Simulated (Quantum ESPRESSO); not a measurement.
# LaTiO3 (Pm-3m) in Quantum ESPRESSO: a series of runs

One crystal, LaTiO3, is run at these levels: PBEsol+U; tasks: single point.

Everything below comes from runs of Quantum ESPRESSO 7.5. Logs are shortened: lines on timing, memory, paths and dates and some standing lists are left out, and cuts for length are marked.

### 1 The crystal as given

The structure is cubic, space group Pm-3m (No. 221). Conventional cell: a = 3.920 Å, b = 3.920 Å, c = 3.920 Å, α = 90.00°, β = 90.00°, γ = 90.00°. La (site symmetry m-3m) is surrounded by 12 O at 2.77 Å. Ti (site symmetry m-3m) is surrounded by 6 O at 1.96 Å. O (site symmetry 4/mmm) has 2 Ti at 1.96 Å as nearest neighbours. O (site symmetry 4/mmm) is surrounded by 2 Ti at 1.96 Å.

Measurements of this composition are mostly on another form, of space group No. 62.

### 2 Single point, PBEsol+U, collinear spin, antiferromagnetic start

The input, pw.in:

```
&CONTROL
  calculation = 'scf'
  prefix = 'pwscf'
  outdir = './tmp'
  pseudo_dir = './pseudo'
  tprnfor = .true.
  tstress = .true.
  disk_io = 'nowf'
/
&SYSTEM
  ibrav = 0
  nat = 10
  ntyp = 6
  ecutwfc = 110
  nbnd = 57
  occupations = 'smearing'
  smearing = 'gaussian'
  degauss = 0.00367493
  nspin = 2
  starting_magnetization(1) = 0
  starting_magnetization(2) = 0.0833
  starting_magnetization(3) = 0
  starting_magnetization(4) = -0
  starting_magnetization(5) = -0.0833
  starting_magnetization(6) = -0
/
&ELECTRONS
  conv_thr = 4d-07
  electron_maxstep = 100
  mixing_beta = 0.7
  mixing_ndim = 20
/
ATOMIC_SPECIES
La1  138.9055 La.upf
Ti1   47.8670 Ti.upf
O1    15.9990 O.upf
La2  138.9055 La.upf
Ti2   47.8670 Ti.upf
O2    15.9990 O.upf
CELL_PARAMETERS angstrom
   7.8400092000    0.0000000000    0.0000000000
   0.0000000000    3.9200046000    0.0000000000
   0.0000000000    0.0000000000    3.9200046000
ATOMIC_POSITIONS crystal
La1    0.0000000000    0.0000000000    0.0000000000
Ti1    0.2500000000    0.5000000000    0.5000000000
O1     0.0000000000    0.5000000000    0.5000000000
O1     0.2500000000    0.5000000000    0.0000000000
O1     0.2500000000    0.0000000000    0.5000000000
La2    0.5000000000    0.0000000000    0.0000000000
Ti2    0.7500000000    0.5000000000    0.5000000000
O2     0.5000000000    0.5000000000    0.5000000000
O2     0.7500000000    0.5000000000    0.0000000000
O2     0.7500000000    0.0000000000    0.5000000000
K_POINTS automatic
1 2 2 0 0 0
HUBBARD {ortho-atomic}
U Ti1-3d 1.0
U Ti2-3d 1.0
```

Potentials or basis: PseudoDojo 0.4 SR PBEsol stringent.

Started as:

```
$ OMP_NUM_THREADS=1 mpirun -n 2 pw.x -in pw.in > pw.out
```

pw.out:

```text
This program is part of the open-source Quantum ESPRESSO suite
     for quantum simulation of materials; please cite
         "P. Giannozzi et al., J. Phys.:Condens. Matter 21 395502 (2009);
         "P. Giannozzi et al., J. Phys.:Condens. Matter 29 465901 (2017);
         "P. Giannozzi et al., J. Chem. Phys. 152 154105 (2020);
     in publications or presentations arising from this work. More details at

     Message from routine setup:
     using ibrav=0 with symmetry is DISCOURAGED, use correct ibrav instead

     Subspace diagonalization in iterative solution of the eigenvalue problem:
     a serial algorithm will be used

     --------------------
     sticks:   dense  smooth     PW     G-vecs:    dense   smooth      PW
     Min        1921    1921    537                63363    63363    9318
     Max        1922    1922    538                63364    63364    9319
     Sum        3843    3843   1075               126727   126727   18637

     Using Slab Decomposition

     bravais-lattice index     =            0
     lattice parameter (alat)  =      14.8155  a.u.
     unit-cell volume          =     812.9921 (a.u.)^3
     number of atoms/cell      =           10
     number of atomic types    =            6
     number of electrons       =        82.00
     number of Kohn-Sham states=           57
     kinetic-energy cutoff     =     110.0000  Ry
     charge density cutoff     =     440.0000  Ry
     scf convergence threshold =      4.0E-07
     mixing beta               =       0.7000
     number of iterations used =           20  plain     mixing
     Exchange-correlation= PBESOL
                           (   1   4  10   8   0   0   0)
     Hubbard projectors: ortho-atomic
     Hubbard parameters of DFT+U (Dudarev formulation) in eV:
     U(Ti1-3d) =  1.0000
     U(Ti2-3d) =  1.0000

     Internal variables: lda_plus_u =T, lda_plus_u_kind = 0

     Internal variables: orbital_resolved =F, hub_pot_fix =F, apply_U = F

     celldm(1)=  14.815470  celldm(2)=   0.000000  celldm(3)=   0.000000
     celldm(4)=   0.000000  celldm(5)=   0.000000  celldm(6)=   0.000000

     crystal axes: (cart. coord. in units of alat)
               a(1) = (   1.000000   0.000000   0.000000 )
               a(2) = (   0.000000   0.500000   0.000000 )
               a(3) = (   0.000000   0.000000   0.500000 )

     reciprocal axes: (cart. coord. in units 2 pi/alat)
               b(1) = (  1.000000  0.000000  0.000000 )
               b(2) = (  0.000000  2.000000  0.000000 )
               b(3) = (  0.000000  0.000000  2.000000 )

     PseudoPot. # 1 for La read from file:
     La.upf
     Pseudo is Norm-conserving + core correction, Zval = 11.0
     Generated using ONCVPSP code by D. R. Hamann
     Using radial grid of 1812 points,  8 beta functions with:
[... 535 lines left out ...]

   -42.7987 -42.5627 -19.4215 -19.3111 -19.2241 -19.1430 -19.0646 -19.0220
   -18.5853 -18.5826  -5.7157  -4.6098  -4.5920  -4.5676  -4.1592  -3.9005
    -2.1637  -2.1630  -2.0544  -1.7199  -1.7110  -1.3776   7.2548   7.7499
     8.1351   8.4301   8.8413   8.8574   8.8577   8.8665   9.3678   9.4832
     9.7214   9.7252  10.4261  10.5019  10.5108  11.3130  11.3363  11.6976
    14.8453  15.9705  16.0194  16.0202  16.1717  16.1937  16.2341  16.2379
    16.3180  16.3790  16.3791  16.4689  16.4750  16.6434  16.7645  16.9145
    16.9518

          k = 0.0000-1.0000-1.0000 ( 15908 PWs)   bands (ev):

   -42.7972 -42.5611 -19.3967 -19.3967 -19.2193 -19.1113 -19.1113 -19.0608
   -18.5847 -18.5436  -4.5913  -4.5913  -4.5774  -3.9220  -3.9220  -3.8890
    -2.7498  -2.7498  -2.7498  -2.0535  -1.7203  -1.7203   7.2387   7.4701
     7.7402   8.3926   8.4296   8.4606   8.7883   8.7966   8.7966   8.8522
     8.8522  10.4675  10.5308  10.5308  11.6743  11.7197  11.7340  11.7340
    16.0194  16.0195  16.0765  16.0786  16.0786  16.2387  16.3605  16.3627
    16.3781  16.3781  16.5722  16.5722  16.5723  16.8769  16.9275  16.9275
    17.0525

 ------ SPIN DOWN ----------

          k = 0.0000 0.0000 0.0000 ( 15801 PWs)   bands (ev):

   -42.8004 -42.5646 -19.3145 -19.3145 -19.2679 -19.0800 -19.0258 -19.0258
   -18.6940 -18.5787  -5.7282  -5.1642  -4.2286  -4.2044  -4.1751  -3.8677
    -2.2557  -2.2557  -2.2548  -2.1636  -2.1636  -1.3804   8.1770   8.8388
     8.8388   9.3437   9.3437   9.3602   9.3665   9.4778   9.7433   9.7433
    10.4368  10.4427  10.4427  11.3039  11.3039  11.7801  11.7801  11.8009
    14.4659  14.6492  14.6492  15.0381  15.1037  15.1098  16.1965  16.1965
    16.2406  16.4456  16.4456  16.4469  16.4734  16.4736  16.6268  16.6270
    16.6274

          k = 0.0000 0.0000-1.0000 ( 15804 PWs)   bands (ev):

   -42.7986 -42.5628 -19.4213 -19.3109 -19.2242 -19.1432 -19.0647 -19.0222
   -18.5853 -18.5826  -5.7157  -4.6098  -4.5920  -4.5676  -4.1592  -3.9005
    -2.1637  -2.1630  -2.0544  -1.7199  -1.7110  -1.3776   7.2547   7.7499
     8.1351   8.4300   8.8414   8.8574   8.8577   8.8665   9.3678   9.4832
     9.7213   9.7252  10.4261  10.5019  10.5108  11.3130  11.3363  11.6976
    14.8452  15.9705  16.0194  16.0202  16.1717  16.1937  16.2341  16.2379
    16.3332  16.3599  16.3790  16.3792  16.4689  16.4750  16.6434  16.7648
    16.9145

          k = 0.0000-1.0000-1.0000 ( 15908 PWs)   bands (ev):

   -42.7971 -42.5612 -19.3965 -19.3965 -19.2194 -19.1115 -19.1115 -19.0609
   -18.5848 -18.5436  -4.5913  -4.5913  -4.5774  -3.9220  -3.9220  -3.8890
    -2.7498  -2.7498  -2.7498  -2.0535  -1.7203  -1.7203   7.2388   7.4702
     7.7401   8.3931   8.4291   8.4605   8.7883   8.7967   8.7967   8.8520
     8.8520  10.4675  10.5308  10.5308  11.6739  11.7201  11.7340  11.7340
    16.0194  16.0194  16.0765  16.0786  16.0786  16.2386  16.3626  16.3781
    16.3781  16.5722  16.5722  16.5723  16.8770  16.9274  16.9274  17.0525
    17.0525

     the Fermi energy is    14.8452 ev

!    total energy              =    -576.95800184 Ry
     estimated scf accuracy    <       0.00000015 Ry
     smearing contrib. (-TS)   =      -0.00103668 Ry
     internal energy E=F+TS    =    -576.95696516 Ry

     The total energy is F=E-TS. E is the sum of the following terms:
     one-electron contribution =    -124.50758077 Ry
     hartree contribution      =     115.84405959 Ry
     xc contribution           =    -118.09903626 Ry
     ewald contribution        =    -450.33170495 Ry
     Hubbard energy            =       0.13729722 Ry

     total magnetization       =    -0.00 Bohr mag/cell
     absolute magnetization    =     0.69 Bohr mag/cell

     convergence has been achieved in  17 iterations

     Forces acting on atoms (cartesian axes, Ry/au):

     atom    1 type  1   force =    -0.00000513    0.00000000    0.00000000
     atom    2 type  2   force =     0.00000171    0.00000000    0.00000000
     atom    3 type  3   force =     0.00000064    0.00000000    0.00000000
     atom    4 type  3   force =    -0.00000266    0.00000000    0.00000000
     atom    5 type  3   force =    -0.00000266    0.00000000    0.00000000
     atom    6 type  4   force =     0.00001197    0.00000000    0.00000000
     atom    7 type  5   force =    -0.00000636    0.00000000    0.00000000
     atom    8 type  6   force =    -0.00000575    0.00000000    0.00000000
     atom    9 type  6   force =     0.00000412    0.00000000    0.00000000
     atom   10 type  6   force =     0.00000412    0.00000000    0.00000000

     Total force =     0.000017     Total SCF correction =     0.000740
     SCF correction compared to forces is large: reduce conv_thr to get better values

     Computing stress (Cartesian axis) and pressure

          total   stress  (Ry/bohr**3)                   (kbar)     P=      -12.35
  -0.00002155   0.00000000   0.00000000           -3.17        0.00        0.00
   0.00000000  -0.00011511   0.00000000            0.00      -16.93        0.00
   0.00000000   0.00000000  -0.00011511            0.00        0.00      -16.93

=------------------------------------------------------------------------------=
   JOB DONE.
=------------------------------------------------------------------------------=
```

Wall time 2.1 min (2 MPI ranks of Arm Neoverse V1, shared host); peak memory 0.58 GiB.

Results:

```yaml
Free_energy: -7849.9135 eV
Pressure: -1.2 GPa
Band_gap_on_the_k_mesh: none (metal or under the smearing width)
Net_moment: 0.00 μB per cell
Absolute_moment: 0.69 μB per cell
Site_moments: La -0.00; Ti +0.17, -0.17; O -0.00, -0.01, +0.01 μB
Valence_electrons_inside_the_program's_atomic_spheres: La 7.43; Ti 8.61; O 5.43
```

Levels at points of the mesh, in eV from the Fermi level:
Spin up:
| k point | band 36 | band 37 | band 38 | band 39 | band 40 | band 41 | band 42 | band 43 | band 44 | band 45 |
| --- | --- | --- | --- | --- | --- | --- | --- | --- | --- | --- |
| (0.00, 0.00, 0.00) | -3.54 | -3.54 | -3.07 | -3.07 | -3.04 | -0.38 | -0.20 | -0.20 | 0.19 | 0.26 |
| (0.00, 0.00, -0.50) | -4.34 | -4.33 | -3.53 | -3.51 | -3.15 | 0.00 | 1.13 | 1.17 | 1.17 | 1.33 |
| (0.00, -0.50, -0.50) | -4.31 | -3.17 | -3.13 | -3.11 | -3.11 | 1.17 | 1.17 | 1.23 | 1.23 | 1.23 |
Spin down:
```tsv
k point	band 38	band 39	band 40	band 41	band 42	band 43	band 44	band 45
(0.00, 0.00, 0.00)	-3.07	-3.07	-3.04	-0.38	-0.20	-0.20	0.19	0.26
(0.00, 0.00, -0.50)	-3.53	-3.51	-3.15	0.00	1.13	1.17	1.17	1.33
(0.00, -0.50, -0.50)	-3.13	-3.11	-3.11	1.17	1.17	1.23	1.23	1.23
```

Eigenvalues of the final occupation matrices:
```tsv
site	spin	trace	eigenvalues
Ti1 2 3d	1	1.41	0.24 0.24 0.30 0.30 0.34
Ti1 2 3d	2	1.13	0.13 0.23 0.23 0.27 0.27
Ti2 7 3d	1	1.13	0.13 0.23 0.23 0.27 0.27
Ti2 7 3d	2	1.41	0.24 0.24 0.30 0.30 0.34
```

Caveat: the k mesh is coarse (spacing up to 0.80 Å⁻¹), so the values aren't converged.

### 3 Single point, PBEsol+U, collinear spin, antiferromagnetic start

pw.in, as its differences from that of step 2:

```diff
@@ -57,3 +57,3 @@
 HUBBARD {ortho-atomic}
-U Ti1-3d 1.0
-U Ti2-3d 1.0
+U Ti1-3d 2.0
+U Ti2-3d 2.0
```

Potentials or basis: PseudoDojo 0.4 SR PBEsol stringent.

Started as:

```
$ OMP_NUM_THREADS=1 mpirun -n 2 pw.x -in pw.in > pw.out
```

It took 2.2 min on 2 MPI ranks of Arm Neoverse V1, shared host; peak memory 0.58 GiB.

Results (log left out):

```yaml
Free_energy: -7848.0960 eV
Pressure: -0.7 GPa
Band_gap_on_the_k_mesh: none (metal or under the smearing width)
Net_moment: -0.51 μB per cell
Absolute_moment: 1.03 μB per cell
Site_moments: La -0.04; Ti +0.04, -0.33; O +0.01, -0.01, +0.02 μB
Valence_electrons_inside_the_program's_atomic_spheres: La 7.43; Ti 8.60; O 5.43
```

Stress tensor (GPa, compression positive):
```
 0.22  0.00  0.00
 0.00 -1.17  0.00
 0.00  0.00 -1.17
```

Levels at points of the mesh, in eV from the Fermi level:
Spin up:
```csv
k point,band 36,band 37,band 38,band 39,band 40,band 41,band 42,band 43,band 44,band 45
"(0.00, 0.00, 0.00)",-3.72,-3.72,-3.24,-3.24,-3.23,-0.50,-0.08,-0.08,0.09,0.09
"(0.00, 0.00, -0.50)",-4.51,-4.51,-3.72,-3.69,-3.32,0.12,0.98,1.03,1.03,1.18
"(0.00, -0.50, -0.50)",-4.49,-3.34,-3.30,-3.29,-3.29,1.03,1.03,1.09,1.09,1.09
```
Spin down:
```
             k point  band 37  band 38  band 39  band 40  band 41  band 42  band 43  band 44  band 45  band 46
  (0.00, 0.00, 0.00)    -3.72    -3.23    -3.23    -3.21    -0.57    -0.51    -0.51     0.09     0.09     0.13
 (0.00, 0.00, -0.50)    -4.50    -3.70    -3.69    -3.30    -0.32     0.93     0.97     0.98     1.13     1.13
(0.00, -0.50, -0.50)    -3.34    -3.27    -3.26    -3.26     0.98     0.98     1.03     1.03     1.03     1.13
```

Eigenvalues of the final occupation matrices:
```csv
site,spin,trace,eigenvalues
Ti1 2 3d,1,1.28,0.23 0.23 0.24 0.24 0.35
Ti1 2 3d,2,1.22,0.12 0.23 0.23 0.32 0.32
Ti2 7 3d,1,0.98,0.12 0.20 0.20 0.23 0.23
Ti2 7 3d,2,1.54,0.23 0.23 0.35 0.36 0.36
```

Caveat: the k mesh is coarse (spacing up to 0.80 Å⁻¹), so the values aren't converged.

### 4 Single point, PBEsol+U, collinear spin, antiferromagnetic start

pw.in, as its differences from that of step 3:

```diff
@@ -57,3 +57,3 @@
 HUBBARD {ortho-atomic}
-U Ti1-3d 2.0
-U Ti2-3d 2.0
+U Ti1-3d 5.0
+U Ti2-3d 5.0
```

Started as:

```
$ OMP_NUM_THREADS=1 mpirun -n 2 pw.x -in pw.in > pw.out
```

Wall time 3.3 min (2 MPI ranks of Arm Neoverse V1, shared host); peak memory 0.62 GiB.

It converged, with:

- Free energy: -7842.6326 eV
- Pressure: 1.6 GPa
- Band gap on the k mesh: none (metal or under the smearing width)
- Net moment: 0.00 μB per cell
- Absolute moment: 1.56 μB per cell
- Site moments: La +0.00; Ti +0.41, -0.41; O -0.00, -0.04, +0.04 μB
- Valence electrons inside the program's atomic spheres: La 7.43; Ti 8.57; O 5.45

Stress tensor (GPa, compression positive):
```
3.51 0.00 0.00
0.00 0.66 0.00
0.00 0.00 0.66
```

Levels at points of the mesh, in eV from the Fermi level:
Spin up:
| k point | band 38 | band 39 | band 40 | band 41 | band 42 | band 43 |
| --- | --- | --- | --- | --- | --- | --- |
| (0.00, 0.00, 0.00) | -3.25 | -3.25 | -3.23 | -0.60 | -0.20 | -0.20 |
| (0.00, 0.00, -0.50) | -3.74 | -3.71 | -3.29 | 0.00 | 0.98 | 1.03 |
| (0.00, -0.50, -0.50) | -3.25 | -3.25 | -3.25 | 1.03 | 1.03 | 1.08 |
Spin down:
| k point | band 36 | band 37 | band 38 | band 39 | band 40 | band 41 | band 42 | band 43 | band 44 | band 45 |
| --- | --- | --- | --- | --- | --- | --- | --- | --- | --- | --- |
| (0.00, 0.00, 0.00) | -3.76 | -3.76 | -3.25 | -3.25 | -3.23 | -0.60 | -0.20 | -0.20 | 0.07 | 0.08 |
| (0.00, 0.00, -0.50) | -4.51 | -4.51 | -3.74 | -3.71 | -3.29 | 0.00 | 0.98 | 1.03 | 1.03 | 1.16 |
| (0.00, -0.50, -0.50) | -4.46 | -3.35 | -3.26 | -3.25 | -3.25 | 1.03 | 1.03 | 1.08 | 1.08 | 1.08 |

Eigenvalues of the final occupation matrices:
```csv
site,spin,trace,eigenvalues
Ti1 2 3d,1,1.53,0.22 0.23 0.35 0.36 0.36
Ti1 2 3d,2,0.87,0.10 0.17 0.17 0.21 0.22
Ti2 7 3d,1,0.88,0.10 0.17 0.17 0.21 0.22
Ti2 7 3d,2,1.53,0.22 0.23 0.35 0.36 0.36
```

Caveat: the k mesh is coarse (spacing up to 0.80 Å⁻¹), so the values aren't converged.

### 5 Summary

```tsv
U	gap on the mesh (eV)	pressure (GPa)	moment (μB)
Ti d U = 1 eV	none	-1.2	0.00
Ti d U = 2 eV	none	-0.7	0.51
Ti d U = 5 eV	none	1.6	0.00
```

Alike in all rows: task single point; level PBEsol+U; potentials or basis PseudoDojo 0.4 SR PBEsol stringent; spin collinear, antiferromagnetic start; cell as given; k mesh 1 × 2 × 2; cutoff (eV) 1497; smearing gaussian 0.05 eV; the mesh is coarse, so values aren't converged.

Caveats: all runs use coarse meshes.

Total energies depend on the potentials used, so only differences within one code and one set of settings carry meaning.
